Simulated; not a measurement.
input.yaml

```yaml
crystal:
  lattice:
    - [2.9499994589, -1.7562493118, 0.1699267977]
    - [2.9499994589, 1.7562493118, 0.1699267977]
    - [-1.2066028385, 0.0, 6.604413595]
  atoms:
    - { symbol: F, position: [0.9217777019, 0.5857884117, 0.0939778158] }
    - { symbol: F, position: [0.4142115883, 0.0782222981, 0.4060221842] }
    - { symbol: F, position: [0.0782222981, 0.4142115883, 0.9060221842] }
    - { symbol: F, position: [0.5857884117, 0.9217777019, 0.5939778158] }
hamiltonian:
  xc: pbesol
  pseudopotentials:
    kind: paw
    paw:
      F: "pseudopotentials/F.paw"
basis:
  ecutwfc: 420
  fft_grid_basis: typed
kpoints:
  mp_grid: { grid: [9, 9, 4], shift: [0, 0, 0] }
magnetization:
  spin_polarized: false
scf:
  occupations: { method: fermi_dirac, width: 0.05 }
  lower_state_search: "off"
output:
  stress: true
```

Output

```
Warning: the record states the generating functional pbe (its physics header spells it `PBE`), which answers neither for hamiltonian.xc's functional nor for the pbesol family's — results may be inconsistent (PPs are generated against a specific XC)
Engine: dft, aarch64-unknown-linux-gnu
Pseudopotentials: kind: paw
Pseudopotential: F, paw, valence charge 7, recommended cutoff 420 eV (normal) 
Functional definition: PBEsol
  exchange = pbesol_x
  correlation = pbesol_c
Crystal: 4 atoms, lattice volume = 69.154 Å³
Basis set: ecut = 420 eV, 1357 PW (Γ)
Bands: 18, of which v1, the nominal top of the filled ones, is band 14 counted from 1 (13 counted from 0)
Symmetry: 4 space group operations
Space group: C2/c (ITA 15), of the structure as read, at distance tolerance 4.1e-5 Å
k-points: 95 of 324
Non-local potential: F, projectors of the file, l = 0: 2, l = 1: 2, l = 2: 1
PAW form: soft (Blöchl's): semilocal exchange-correlation on the pseudo side does not see the compensation charge
PAW frozen core: F, regenerated for the run's functional, and the local potential with it (the file was generated under x = pbe(κ = 0.804, μ = 0.2195149727645171), c = pbe(β = 0.06672455060314922))
PAW one-centre angular grid: F, 110 points (default); XC on 64 Gauss nodes
Initial density: superposition of atomic densities (neutral atoms: chi_scale 0, normalization atom), corrected by the library's trained network
Initial wavefunctions: pseudopotential atomic-orbital guess
Functional: x = pbesol(κ = 0.804, μ = 0.12345679012345678), c = pbesol(β = 0.046)
SCF iter   1: F=—  HF=-3190.631549 eV  |F-HF|=—  |Δ(HF+E_count)|=         —  Δρ=9.05e-3  dr2=2.67e-2  ethr=1.77e-3  ⟨swp⟩=4.9  Hψ=7947  notcnv=0
SCF iter   2: F=—  HF=-3190.622734 eV  |F-HF|=—  |Δ(HF+E_count)|=   8.81e-3  Δρ=1.82e-3  dr2=1.02e-3  ethr=9.54e-5  ⟨swp⟩=2.7  Hψ=4007  notcnv=0
SCF iter   3: F=—  HF=-3190.622949 eV  |F-HF|=—  |Δ(HF+E_count)|=   2.15e-4  Δρ=6.12e-4  dr2=8.06e-5  ethr=3.63e-6  ⟨swp⟩=2.2  Hψ=2624  notcnv=0
SCF iter   4: F=—  HF=-3190.623077 eV  |F-HF|=—  |Δ(HF+E_count)|=   1.28e-4  Δρ=5.06e-5  dr2=1.47e-6  ethr=2.88e-7  ⟨swp⟩=2.8  Hψ=3378  notcnv=0
SCF iter   5: F=—  HF=-3190.623079 eV  |F-HF|=—  |Δ(HF+E_count)|=   2.40e-6  Δρ=1.52e-5  dr2=1.30e-7  ethr=5.25e-9  ⟨swp⟩=2.5  Hψ=2659  notcnv=0
SCF iter   6: F=-3190.623080 eV  HF=-3190.623080 eV  |F-HF|=5.85e-9  |Δ(HF+E_count)|=   3.62e-7  Δρ=1.70e-6  dr2=2.08e-9  ethr=3.57e-10  ⟨swp⟩=3.3  Hψ=4784  notcnv=0
SCF 1 converged in 6 iterations: F = -3190.623080 eV  dr2 = 2.08e-9
SCF converged after 6 iterations
Free energy (F): -3190.623080 eV
Harris-Foulkes:  -3190.623080 eV  (|F-HF|=5.85e-9)
Internal energy: -3190.623080 eV  (E = F + TS)
E sigma→0 (E₀):  -3190.623080 eV
Fermi energy:    -2.167533 eV
--- Per-component energies (eV) ---
  E_band       = -342.490590
  E_kinetic    = 808.208608
  E_local      = -2976.270813  (includes V_loc(G=0)·N_el)
  E_nonlocal   = 295.161979
  E_hartree    = 1091.702907
  E_xc         = -307.733386
  E_vxc        = -396.371827  (∫ρ·V_xc dr)
  E_paw        = -769.346309  (= ΣΔE_a)
  E_vpaw       = -256.632188  (= ΣTr[D̂ρ^β])
  E_aug_tail   = 0.007973  (compensation charges beyond the density's cutoff)
  E_ewald      = -1332.523810
  E_core_change = 0.169771  (= ΣΔE_core)
  E_smearing   = -0.000000  (= −TS)
  E_closure    = -0.000000  (closes the sum)
  Σ components = -3190.623080   (vs F -3190.623080, Δ=0.00e0)
--- Stress (GPa, compression-positive) ---
        0.172868       0.000000      -0.552384
        0.000000       0.981823       0.000000
       -0.552385       0.000000       4.057592
  P = ⅓ Tr σ = 1.7374 GPa (17.374 kbar)
```

The PBEsol equation of state behind this (4 atoms in its input) needed 2.4 s (wall time) on 2 threads of Arm Neoverse V1. The host was shared with other jobs. The program was a development build.
